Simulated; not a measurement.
Runs of the program on TiSe. Symmetry: Pm-3m, No. 221, cubic system. Conventional cell: a = 3.204 Å, b = 3.204 Å, c = 3.204 Å, α = 90.00°, β = 90.00°, γ = 90.00°. Around Ti (site symmetry m-3m) lie 8 Se at 2.77 Å. Se (site symmetry m-3m) has 8 Ti at 2.77 Å as nearest neighbours. The cell was built by a generator and needn't be a form met in nature.

```csv
task,level,cell,points for each segment of the path,gap on the mesh (eV),pressure (GPa)
band structure,HSE06,as given,4,none,-2.0
band structure,HSE03,as given,4,none,-1.7
single point,PBE0,as given,-,none,(a)
single point,B3LYP,as given,-,none,4.5
relaxation of cell and atoms,HSEsol,relaxed,-,none,0.0
```

Alike in all rows: potentials or basis built-in PAW; no spin polarisation; k mesh 4 × 4 × 4; cutoff (eV) 420; smearing fermi-dirac 0.05 eV; the mesh is coarse, so values aren't converged.

Problem. Fill in the values left out.

Solution. (a) -2.2.

Caveats: all runs use coarse meshes; the PAW data sets come from PBE, with cores solved anew for the run's functional, which leaves a small shift of forces and pressure; the thresholds are loose for stress (some runs); the plane-wave basis is chosen anew once the cell has moved, so the energies of steps on either side of that aren't comparable (some runs).

A k mesh can miss the band edges, and the runs leave out spin-orbit coupling on Se.

A gap of «none» marks a metal or a gap under the smearing width.

Cost: 5 timed runs behind this (inputs of 2 atoms) took 8.7 to 76 s of wall time each (median 17 s), on 2 threads of AMD EPYC 7R13 (Zen 3) or Intel Xeon Platinum 8259CL (Skylake/Cascade Lake), plus one NVIDIA H100 GPU for 4 of the runs. Of these: PBE0 single point, 8.7 s on one NVIDIA H100 GPU, with 2 threads; HSE06 band structure, 76 s on 2 threads. This isn't a like-for-like benchmark. The hosts were shared, and the program was a development build.
